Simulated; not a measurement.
The calculation used DFT PBE, scalar-relativistic, plane waves, PAW. Cutoff 420 eV, Γ-centred 6×6×6 mesh (8-atom cell), Gaussian smearing of 0.02 eV, no spin polarisation.

Formation energies are uncorrected and count from the elements' standard states at the same level.

Question: Propose a candidate for a cubic semiconductor that holds Zn and 2 more elements, with a gap near 1.6 eV, a formation energy near −0.43 eV/atom and a density near 5.37 g/cm³, in a cell of 8 atoms. Its symmetry should be P-43m (No. 215).

Answer: BeZn₃Te₄, space group P-43m (No. 215). Be has 4 Te at 2.49 Å; around Zn lie 4 Te at 2.66 Å; Te has 1 Be at 2.49 Å and 3 Zn at 2.66 Å.

```
Be Zn Te
1.0
     6.05006    0.00000    0.00000
     0.00000    6.05006    0.00000
     0.00000    0.00000    6.05006
Be Zn Te
1 3 4
Direct
  0.00000 0.00000 0.00000
  0.00000 0.50000 0.50000
  0.50000 0.00000 0.50000
  0.50000 0.50000 0.00000
  0.23785 0.23785 0.23785
  0.76215 0.76215 0.23785
  0.76215 0.23785 0.76215
  0.23785 0.76215 0.76215
```

The volume per atom is 27.68 Å³ and the density is 5.37 g/cm³. The energy over the elements is −0.427 eV/atom and the gap on the 6×6×6 mesh of the 8-atom cell is 1.61 eV.

The cell was found from a structure generator's guess, not taken from experiment. The answer needn't be unique; the calculation gave this one.

These runs have no spin–orbit coupling, which can matter for Te. Kohn–Sham gaps at this level usually fall short of measured ones. The missing spin–orbit coupling can work the other way here. The reference form of Te is held partly by dispersion forces, which this level lacks. A later test with randomly moved atoms came back to the same energy, though modes that don't fit the test's cell weren't probed.

Timing: of two of the runs behind this (PBE cell relaxation; inputs of 8 atoms), the shorter took 26 s of wall time and the longer 58 s, on one thread of Intel Xeon 6975P-C (Granite Rapids). Launch command: `dft run input.yaml --threads 1 --pin off --max-ram 2560MiB --backend cpu --events-out ev --progress --plain --runs-dir out`. The hosts were shared, so the times are rough. The program was a development build.
